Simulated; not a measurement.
## LuSi$_{2}$Rh$_{2}$ in the program, relaxation

The command:

```bash
dft run input.yaml --threads 2 --pin off --max-ram 2560MiB --backend cpu --events-out ev --progress --plain --runs-dir out
```

Input:

```yaml
crystal:
  lattice:
    - [0.0, 4.151112, 0.0]
    - [4.151112, 0.0, 0.0]
    - [2.075556, 2.075556, -4.728409]
  atoms:
    - { symbol: Lu, position: [0.0, 0.0, 0.0] }
    - { symbol: Rh, position: [0.75, 0.25, 0.5] }
    - { symbol: Rh, position: [0.25, 0.75, 0.5] }
    - { symbol: Si, position: [0.278, 0.278, 0.444] }
    - { symbol: Si, position: [0.722, 0.722, 0.556] }
  symmetry: { tolerance: 0.0003 }
kpoints:
  mp_grid: { grid: [7, 7, 7], shift: [0, 0, 0] }
magnetization:
  spin_polarized: false
scf:
  occupations: { method: fermi_dirac }
  lower_state_search: "off"
hamiltonian:
  pseudopotentials: { kind: paw }
  xc: pbe
basis:
  ecutwfc: 420
  fft_grid_basis: typed
relax:
  max_steps: 80
  cell: { p_target: 5.0 }
  f_tol: 0.03
output:
  forces: true
  stress: true
  eigenvalues: true
  bader: true
  populations: true
  elf: true
  write_potential: true
  volumetric_format: npy
  dos:
    e_range: [-12, 8]
    de: 0.05
    projected: { site_lists: { Lu: [Lu], Rh: [Rh], Si: [Si] } }
  write_density: true
checkpoint:
  read: saved_state
```

Origin of the cell: a known structure type with other elements, at an estimated volume, so it need not be a known compound.

The smearing width isn't typed, so it takes its default of 0.1 eV.

The saved state is a converged single point of the same cell.

Excerpt of the output:

```
Lu: projections on atomic orbitals take those of the free atom [Kr 4d10] 4f14 5s2 5p6 5d1 6s2, of charge +0.00 (hamiltonian.pseudopotentials.projection_atoms); the dataset's partial waves lea […]
Pseudopotentials: kind: paw
Pseudopotential: Lu, paw, valence charge 25, recommended cutoff 420 eV (normal), Lu.paw
Pseudopotential: Rh, paw, valence charge 17, recommended cutoff 420 eV (normal), Rh.paw
Pseudopotential: Si, paw, valence charge 4, recommended cutoff 420 eV (normal), Si.paw
Functional definition: PBE
  exchange = pbe_x(kappa = kappa, mu = beta*pi^2/3)
  correlation = pbe_c(beta = beta)
Crystal: 5 atoms, lattice volume = 81.479 Å³
Basis set: ecut = 420 eV, 1587 PW (Γ), exchange–correlation on 60×60×80 points (8 copies of the dense FFT grid, shifted against one another)
Bands: 41, of which v1, the nominal top of the filled ones, is band 34 counted from 1 (33 counted from 0)
[… 10 lines left out …]
Initial density: read from a saved state, or passed on in memory by an earlier SCF of this step, an earlier step, the calling program or the single point that the run made first
Functional: x = pbe(κ = 0.804, μ = 0.219515), c = pbe(β = 0.066725)
SCF iter   1: F=—  HF=-28806.937489 eV  Δρ=3.75e-3  dr2=9.99e-3
SCF iter   2: F=—  HF=-28806.937956 eV  Δρ=1.94e-3  dr2=3.76e-3
SCF iter   3: F=—  HF=-28806.937997 eV  Δρ=4.37e-4  dr2=1.97e-4
SCF iter   4: F=—  HF=-28806.937979 eV  Δρ=3.58e-4  dr2=1.06e-4
SCF iter   5: F=—  HF=-28806.937910 eV  Δρ=1.45e-4  dr2=3.09e-5
SCF iter   6: F=—  HF=-28806.937889 eV  Δρ=1.09e-4  dr2=1.15e-5
SCF iter   7: F=—  HF=-28806.937888 eV  Δρ=3.84e-5  dr2=1.81e-6
SCF iter   8: F=-28806.937888 eV  HF=-28806.937888 eV  Δρ=5.97e-6  dr2=5.02e-8
relax step   1: F+E_penalty+E_count = -28806.937888 eV  Δ(F+E_penalty+E_count) = +0.000e0 eV  max|allowed force component| = 4.904e0 eV/Å  Δτ_max = 0.0000 Å  P = +56.740 GPa  Ω = 81.479 Å³  ( […]
relax step   2: F+E_penalty+E_count = -28810.596776 eV  Δ(F+E_penalty+E_count) = -3.659e0 eV  max|allowed force component| = 3.547e0 eV/Å  Δτ_max = 0.1310 Å  P = +20.886 GPa  Ω = 90.074 Å³  e […]
relax step   3: F+E_penalty+E_count = -28812.150345 eV  Δ(F+E_penalty+E_count) = -1.554e0 eV  max|allowed force component| = 3.095e0 eV/Å  Δτ_max = 0.1949 Å  P = +7.460 GPa  Ω = 91.541 Å³  en […]
relax step   4: F+E_penalty+E_count = -28813.253338 eV  Δ(F+E_penalty+E_count) = -1.103e0 eV  max|allowed force component| = 2.598e0 eV/Å  Δτ_max = 0.1953 Å  P = -0.265 GPa  Ω = 90.659 Å³  en […]
relax step   5: F+E_penalty+E_count = -28814.209712 eV  Δ(F+E_penalty+E_count) = -9.564e-1 eV  max|allowed force component| = 2.019e0 eV/Å  Δτ_max = 0.1952 Å  P = -4.171 GPa  Ω = 87.714 Å³  e […]
relax step   6: F+E_penalty+E_count = -28814.822971 eV  Δ(F+E_penalty+E_count) = -6.133e-1 eV  max|allowed force component| = 1.177e-1 eV/Å  Δτ_max = 0.1919 Å  P = -3.212 GPa  Ω = 83.410 Å³ […]
relax step   7: F+E_penalty+E_count = -28815.106495 eV  Δ(F+E_penalty+E_count) = -2.835e-1 eV  max|allowed force component| = 2.031e-1 eV/Å  Δτ_max = 0.0360 Å  P = -1.696 GPa  Ω = 81.789 Å³ […]
relax step   8: F+E_penalty+E_count = -28815.129819 eV  Δ(F+E_penalty+E_count) = -2.332e-2 eV  max|allowed force component| = 2.166e-1 eV/Å  Δτ_max = 0.0412 Å  P = +7.155 GPa  Ω = 77.225 Å³ […]
relax step   9: F+E_penalty+E_count = -28815.183944 eV  Δ(F+E_penalty+E_count) = -5.413e-2 eV  max|allowed force component| = 6.423e-2 eV/Å  Δτ_max = 0.0203 Å  P = +5.297 GPa  Ω = 78.174 Å³ […]
relax step  10: F+E_penalty+E_count = -28815.187036 eV  Δ(F+E_penalty+E_count) = -3.092e-3 eV  max|allowed force component| = 3.554e-3 eV/Å  Δτ_max = 0.0032 Å  P = +5.009 GPa  Ω = 78.255 Å³ […]
relax step  11: F+E_penalty+E_count = -28815.185884 eV  Δ(F+E_penalty+E_count) = +1.152e-3 eV  max|allowed force component| = 2.870e-3 eV/Å  Δτ_max = 0.0000 Å  P = +4.993 GPa  Ω = 78.255 Å³  stress off target by 4.82e-2 GPa […]
SCF 11 converged in 7 iterations: F = -28815.185884 eV  dr2 = 1.83e-11
basis re-selected at this cell: Δ(F+E_penalty+E_count) = +1.152e-3 eV, ΔP = -0.016 GPa vs the last step (what re-selecting the basis moved, of the pressure what is left beyond the Pulay corre […]
SCF converged after 7 iterations
Free energy (F): -28815.185884 eV
Harris-Foulkes:  -28815.185884 eV  (|F-HF|=7.28e-12)
Internal energy: -28815.112453 eV  (E = F + TS)
E sigma→0 (E₀):  -28815.149169 eV
Entropy (-TS):   -0.073431 eV (-14.686 meV/atom)
Fermi energy:    17.004543 eV
--- Per-component energies (eV) ---
  E_band       = -198.627401
  E_kinetic    = 1660.282128
  E_local      = -10941.231498  (includes V_loc(G=0)·N_el)
  E_nonlocal   = 1333.626077
  E_hartree    = 4430.622982
  E_xc         = -779.471423
  E_vxc        = -918.497753  (∫ρ·V_xc dr)
  E_paw        = -15573.304777  (= ΣΔE_a)
  E_vpaw       = -194.054121  (= ΣTr[D̂ρ^β])
  E_aug_tail   = 0.001892  (compensation charges beyond the density's cutoff)
  E_ewald      = -8945.637834
  E_smearing   = -0.073431  (= −TS)
  Σ components = -28815.185884   (vs F -28815.185884, Δ=0.00e0)
--- Forces (eV/Å), atoms counted from 1 ---
  atom   1  Lu     0.000000    -0.000000     0.000000
  atom   2  Rh     0.000000     0.000000     0.000000
  atom   3  Rh     0.000000     0.000000     0.000000
  atom   4  Si     0.000000     0.000000    -0.002870
  atom   5  Si     0.000000     0.000000     0.002870
  max |Σ_I F_I| component: 8.67e-19 eV/Å
--- Stress (GPa, compression-positive) ---
        4.965443       0.000000       0.000000
        0.000000       4.965443       0.000000
        0.000000       0.000000       5.048171
  P = ⅓ Tr σ = 4.9930 GPa (49.930 kbar)
--- Relaxed structure (10 steps of the walk, 10 accepted, 1 SCFs on fresh bases) ---
  F+E_penalty+E_count = -28815.185884 eV   max|allowed force component| = 2.870e-3 eV/Å   (the final SCF, on the basis selected at the relaxed cell)
  cell:  # Å, volume = 78.2550 Å³
    - [0.0, 3.995526, 0.0]
    - [3.995526, 0.0, 0.0]
    - [1.997763, 1.997763, -4.901896]
  atoms:
    - { symbol: Lu, position: [-7.337e-19, -7.337e-19, 1.467e-18] }
    - { symbol: Rh, position: [0.75, 0.25, 0.500000] }
    - { symbol: Rh, position: [0.25, 0.75, 0.500000] }
    - { symbol: Si, position: [0.380406, 0.380406, 0.239188] }
    - { symbol: Si, position: [0.619594, 0.619594, 0.760812] }
--- Löwdin populations: 5 sites ---
  site symbol       q [e]
     0     Lu     24.7036
     1     Rh     16.8458
     2     Rh     16.8458
     3     Si      4.0938
     4     Si      4.0938
  spilling = 0.006225 (of n_electrons = 67.000000)
--- Bader charges: 5 sites ---
  site symbol  charge [e]  shift [e]
     0     Lu      1.6580     0.0000
     1     Rh     -1.0579     0.0074
     2     Rh     -1.0579     0.0074
     3     Si      0.2289     0.0074
     4     Si      0.2289     0.0074
  estimated error of the sums over rays = 7.4e-4 e
```

The starting structure.

Space group I4/mmm (No. 139); the run's cell has a = 4.151 Å, b = 4.151 Å, c = 5.565 Å, α = 68.10°, β = 68.10°, γ = 90.00°. Shortest distances: Rh–Si 2.09 Å, Lu–Si 2.63 Å, Rh–Rh 2.94 Å, Si–Si 2.98 Å, Lu–Rh 3.15 Å.

The relaxed structure.

Space group I4/mmm (No. 139); the run's cell has a = 3.996 Å, b = 3.996 Å, c = 5.658 Å, α = 69.32°, β = 69.32°, γ = 90.00°. Shortest distances: Si–Si 2.34 Å, Rh–Si 2.37 Å, Rh–Rh 2.83 Å, Lu–Si 3.06 Å, Lu–Rh 3.16 Å.

```yaml
Enthalpy_lowered_by: 1669.7 meV/atom
Volume_change: -3.96 %
Final_pressure: 4.99 GPa
Relaxation_steps_listed: 11
```

Caveats: no moments, though an odd count or open d shells may carry them; no spin-orbit coupling, though heavy elements are present; the relaxation held the start's symmetry, so the end may be a saddle point.

Time: 110 s on 2 threads of Arm Neoverse V1, on a shared host, peak memory 0.47 GiB, from a saved density.
